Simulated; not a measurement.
This is a field-response calculation (clamped ions) with the program on AlB₃P₄, ordered on the zincblende lattice (P-43m) with 8 atoms a cell; the level of theory is r2SCAN. The cell was relaxed beforehand with r2SCAN.

The input:
```yaml
crystal:
  lattice:
    - [4.8030860836, 0.0, 0.0]
    - [0.0, 4.8030860836, 0.0]
    - [0.0, 0.0, 4.8030860836]
  atoms:
    - { symbol: B, position: [0.5, 0.0, 0.0] }
    - { symbol: P, position: [0.7678600624, 0.2321399376, 0.2321399376] }
    - { symbol: B, position: [0.0, 0.5, 0.0] }
    - { symbol: P, position: [0.2321399376, 0.7678600624, 0.2321399376] }
    - { symbol: B, position: [0.0, 0.0, 0.5] }
    - { symbol: P, position: [0.2321399376, 0.2321399376, 0.7678600624] }
    - { symbol: Al, position: [0.5, 0.5, 0.5] }
    - { symbol: P, position: [0.7678600624, 0.7678600624, 0.7678600624] }
kpoints:
  mp_grid: { grid: [4, 4, 4] }
hamiltonian:
  xc: r2scan
scf:
  occupations: { method: fixed }
dielectric: {}
```

Run as `dft run input.yaml --threads 4 --pin off --max-ram 6451MiB --backend cpu --events-out ev --progress --plain --runs-dir out`.

**Question.** What wall time did it need on 4 threads of Arm Neoverse V1 (shared host), load about 0.3 per core, and what peak of host memory did it reach?

**Answer.** About 30 s, with a peak of 1.1 GiB.

**Question.** What will the output look like, and what does it show?

**Answer.** The output, standing remarks left out:
```
Functional definition: r2SCAN
Crystal: 8 atoms, lattice volume = 110.805 Å³
Basis set: ecut = 500 eV, 2801 PW (Γ)
Bands: 24, of which v1, the nominal top of the filled ones, is band 16 counted from 1 (15 counted from 0)
Symmetry: 24 space group operations
k-points: 21 of 64 (irreducible under 4 space group operations, time reversal used)
preconditioner: auto → Resta (q_TF=auto, 2.218 Å⁻¹)  ε∞=4.7  [insulator: Δε(μ)=1.199 eV  ℏωp=20.0 eV]
SCF 1 converged in 8 iterations: F = -4048.943818 eV  dr2 = 7.10e-11
SCF 1 converged in 3 iterations: F = -4048.920143 eV  dr2 = 9.54e-8
SCF converged after 8 iterations
Free energy (F): -4048.943818 eV
Fermi energy:    8.021332 eV
--- Per-component energies (eV) ---
  E_band       = 50.523677
  E_kinetic    = 451.321593
  E_local      = -305.503285
  E_nonlocal   = 176.980278
  E_hartree    = 85.042301
  E_xc         = -366.618732
  E_vxc        = -417.600843
  E_paw        = -3016.820915
  E_vpaw       = -43.492283
  E_vtau       = 18.733538
  E_ewald      = -1072.866253
  E_core_change = -0.478803
--- Dielectric response (ions clamped): 3 representative field directions + reference, inside a basis on a mesh of 216 k-points ---
  ε∞ (high-frequency dielectric tensor):
        9.140574     0.000000     0.000000
        0.000000     9.140574     0.000000
        0.000000     0.000000     9.140574
  Born effective charges Z* (e; rows j = field, columns β = displacement):
    site 0:
         0.64853    0.00000    0.00000
         0.00000    0.20805    0.00000
         0.00000    0.00000    0.20805
    site 1:
        -0.69955    0.06844    0.06844
         0.06844   -0.69955   -0.06844
         0.06844   -0.06844   -0.69955
    site 2:
         0.20805    0.00000    0.00000
         0.00000    0.64853    0.00000
         0.00000    0.00000    0.20805
    site 3:
        -0.69955    0.06844   -0.06844
         0.06844   -0.69955    0.06844
        -0.06844    0.06844   -0.69955
    site 4:
         0.20805    0.00000    0.00000
         0.00000    0.20805    0.00000
         0.00000    0.00000    0.64853
    site 5:
        -0.69955   -0.06844    0.06844
        -0.06844   -0.69955    0.06844
         0.06844    0.06844   -0.69955
    site 6:
         1.73356    0.00000    0.00000
         0.00000    1.73356    0.00000
         0.00000    0.00000    1.73356
    site 7:
        -0.69955   -0.06844   -0.06844
        -0.06844   -0.69955   -0.06844
        -0.06844   -0.06844   -0.69955
  ε∞ is read to err by 2.7e-2, Z* by 9.5e-3 e
```
The trailing digits, and the zero of the energies, depend on the potentials and thresholds.

The electronic dielectric tensor ε∞ is 9.14 in all directions. Born charges, averaged over directions: B +0.35, P -0.70, Al +1.73 e.

No spin polarisation. The prototype was imposed, so other structures may be more stable.
